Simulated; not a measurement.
**HgO: relaxation of cell and atoms with revPBE+D3(BJ)**

Crystal: HgO.

```xyz
2
Lattice="3.3814 0.0000 0.0000 0.0000 3.3814 0.0000 0.0000 0.0000 3.3814" Properties=species:S:1:pos:R:3 pbc="T T T"
Hg    1.6907    1.6907    1.6907
O     0.0000    0.0000    0.0000
```

The cell was built by a generator and needn't be a form met in nature.

```yaml
Program: an electronic-structure code
Task: relaxation of cell and atoms
Functional: revPBE
Dispersion: D3(BJ)
Potentials_or_basis: built-in PAW
Cutoff: "420 eV (not typed: the program's choice for these potentials)"
k_mesh: 8 × 8 × 8
Occupations: fermi-dirac, width 0.05 eV
Spin: no spin polarisation
```

```json
{"Relaxed volume": "13.38 Å³/atom", "Relaxed cell": "a = 2.991 Å, b = 2.991 Å, c = 2.991 Å, α = 90.00°, β = 90.00°, γ = 90.00°", "Space group after relaxing (to 0.05 Å)": "Pm-3m (No. 221)", "Energy gained by relaxing": "464.4 meV/atom", "Ionic steps": "8", "Pressure after relaxing": "0.0 GPa", "Band gap on the k mesh": "none (metal or under the smearing width)"}
```

Step by step:
```csv
step,energy change (eV),largest force (eV/Å),volume (Å³)
1,0.0000,0.0000,38.66
2,-0.5331,0.0000,33.28
3,-0.8993,0.0000,28.42
4,-0.9348,0.0000,26.57
5,-0.9353,0.0000,26.86
6,-0.9287,0.0000,26.86
7,-0.9291,0.0000,26.77
8,-0.9288,0.0000,26.77
```

Final structure:
```xyz
2
Lattice="2.9914 0.0000 0.0000 0.0000 2.9914 0.0000 0.0000 0.0000 2.9914" Properties=species:S:1:pos:R:3 pbc="T T T"
Hg    1.4957    1.4957    1.4957
O     0.0000    0.0000    0.0000
```

Levels at points of the mesh, in eV from the Fermi level:
```csv
k point,band 11,band 12,band 13,band 14,band 15,band 16
"(0.00, 0.00, 0.00)",-3.43,-1.31,-1.31,-1.31,15.07,15.07
"(0.00, 0.00, -0.50)",-3.48,0.00,0.00,3.81,3.86,13.54
"(0.00, -0.50, -0.50)",-3.74,-3.74,-0.69,1.62,8.14,8.14
"(-0.50, -0.50, -0.50)",-0.31,-0.31,-0.31,5.42,5.42,5.42
```

Wall time 5.6 s on 2 threads of Arm Neoverse V2, on a shared host, peak memory 0.3 GiB.

Caveat: the volume moved by over 15 %; the plane-wave basis is chosen anew once the cell has moved, so the energies of steps on either side of that aren't comparable; the pressure holds a Pulay correction of +0.5 GPa for the finite cutoff; pairwise dispersion overbinds metals, which lowers pressure and volume; the PAW data sets come from PBE, with cores solved anew for the run's functional, which leaves a small shift of forces and pressure. Spin-orbit coupling is left out, which matters for the levels of Hg.
